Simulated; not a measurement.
The cell is CdSiN2 as one 8-atom ordering (R3m) on the zincblende lattice; cell and atoms were relaxed with r2SCAN. It is trigonal, R3m (No. 160); conventional cell a = 3.147 Å, c = 35.150 Å, 12.56 Å³ an atom. Around Cd lie 3 N at 2.11 Å; around Cd lie 4 N at 2.11–2.22 Å; around Si lie 4 N at 1.58–1.97 Å; around Si lie 4 N at 1.81–1.86 Å; around N lie 4 Cd at 2.11 Å; around N lie 1 Si at 1.58 Å and 3 Cd at 2.22 Å; around N lie 4 Si at 1.81–1.97 Å; around N lie 3 Si at 1.86 Å.

```
CELL_PARAMETERS angstrom
1.57341 0.90841 11.71679
-1.57341 0.90841 11.71679
0.00000 -1.81682 11.71679
ATOMIC_POSITIONS crystal
Cd 0.00406 0.00406 0.00406
Cd 0.24677 0.24677 0.24677
Si 0.49870 0.49870 0.49870
Si 0.75851 0.75851 0.75851
N 0.30689 0.30689 0.30689
N 0.54379 0.54379 0.54379
N 0.81011 0.81011 0.81011
N 0.08117 0.08117 0.08117
```

The questions ask for values computed with an electronic-structure code on this geometry. All values are calculated for a non-magnetic cell, which may be hypothetical.

Given (10×10×10 mesh): r2SCAN gives no gap: the lowest nominally empty band dips 0.86 eV below the top of the last filled one (its bottom at S₂–F (0.80 of the way from S₂), the top at Γ), so the cell is a metal or semimetal at this level.

(1) Estimate the gap with PBE on 10×10×10.

(2) How does the gap change from r2SCAN to PBE+SOC (10×10×10)?

(3) What do these levels agree on?

Results:

(1) PBE gives no gap: the lowest nominally empty band dips 0.84 eV below the top of the last filled one (its bottom at S₂–F (0.80 of the way from S₂), the top at Γ), so the cell is a metal or semimetal at this level.

(2) PBE+SOC gives no gap: the lowest nominally empty band dips 0.84 eV below the top of the last filled one (its bottom at S₂–F (0.80 of the way from S₂), the top at Γ), so the cell is a metal or semimetal at this level. Spin-orbit coupling itself accounts for 0.00 eV.

(3) No level opens a gap, but no hybrid is among them, and semilocal functionals can close a real gap.

Only the levels marked +SOC include spin-orbit coupling.

Where an edge lies off the special points, it is a point of the mesh or the k point where a search put PBE's edge or least direct gap, reused for the other functionals, whose own edges may lie a little apart.

Cost: 5 timed runs behind this (inputs of 8 atoms) took 26 s to 2.5 min of wall time each (median 67 s), on 2 threads of AMD EPYC 7R13 (Zen 3), plus one NVIDIA H100 GPU for one of the runs. For example: PBE band structure, 26 s on 2 threads; r2SCAN single point, 63 s on 2 threads; PBE relaxation, 2.4 min on 2 threads; r2SCAN relaxation, 2.5 min on 2 threads. Launch command of the longest: `dft run input.yaml --threads 2 --pin off --max-ram 29491MiB --backend cpu --events-out ev --progress --plain --runs-dir out`. Each time covers all that its run computed. The hosts were shared, so the times are rough. The program was a development build.
